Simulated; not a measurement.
# SrMg2Sb2 — core-electron binding energies

Cell: an entry of the Crystallography Open Database (COD) whose atoms were relaxed with PBE, the cell held, repeated to a supercell; a hole's nearest image is 7.8 Å away.

Space group P-3m1 (No. 164); a = 4.7000, c = 7.8300 Å, γ = 120.00°.

```
site  Wyckoff  site symmetry       x       y       z
 Sr1       1a           -3m.  0.0000  0.0000  0.0000
 Mg4       2d            3m.  0.6667  0.3333  0.6273
Sb10       2d            3m.  0.6667  0.3333  0.2554
```

One atom of each set is listed; the run and its k-mesh use a cell of 15 atoms with edges of 8.14, 8.14, 7.83 Å.

Computed with an electronic-structure code: DFT, PBE, plane waves and PAW, scalar-relativistic, 420 eV cutoff, Γ-centred 3×3×3 k-points, fixed occupations.

Each value is a total-energy difference between the cell with one core hole and the ground state (ΔSCF), counted from the top of the valence band. The valence electrons get no spin in the cell with the hole, so they can't polarise against the unpaired core electron; that puts absolute values high, by some tenths of an eV and in some cases by about 1 eV. The periodic images are corrected with the calculated ε∞ = 9.73, 9.73, 9.97.

(1) Give the Sr 3d, Mg 1s, Sb 3d lines of each distinct site.

The program doubts some values: the cell is too small to check the potential alignment. Absolute PBE values can be off by an eV or more, and the 3d and 4f lines of heavy atoms by several eV. Multiplets, satellites and widths aren't calculated.

## Answers

(1) 

| line | atom | first shell | E_B (eV) | j = l + ½ / j = l − ½ (eV) |
| --- | --- | --- | --- | --- |
| Sr 3d | 1 | 6 Sb at 3.37 Å | 132.7 | 132.0 / 133.7 |
| Mg 1s | 4 | 4 Sb at 2.86–2.91 Å, 3 Mg at 3.37 Å | 1301.6 | – |
| Sb 3d | 10 | 4 Mg at 2.86–2.91 Å, 3 Sr at 3.37 Å | 526.9 | 523.1 / 532.5 |

For p, d and f shells E_B is the weighted mean of the two lines, whose splitting comes from the free atom's Dirac orbitals.

The run behind this (15 atoms in its input) took 2.2 min of wall time on one thread of Arm Neoverse V2. The command was `dft run input.yaml --threads 1 --pin off --max-ram 3072MiB --backend cpu --events-out ev --progress --plain --runs-dir out`. The host was shared, and the program was a development build.
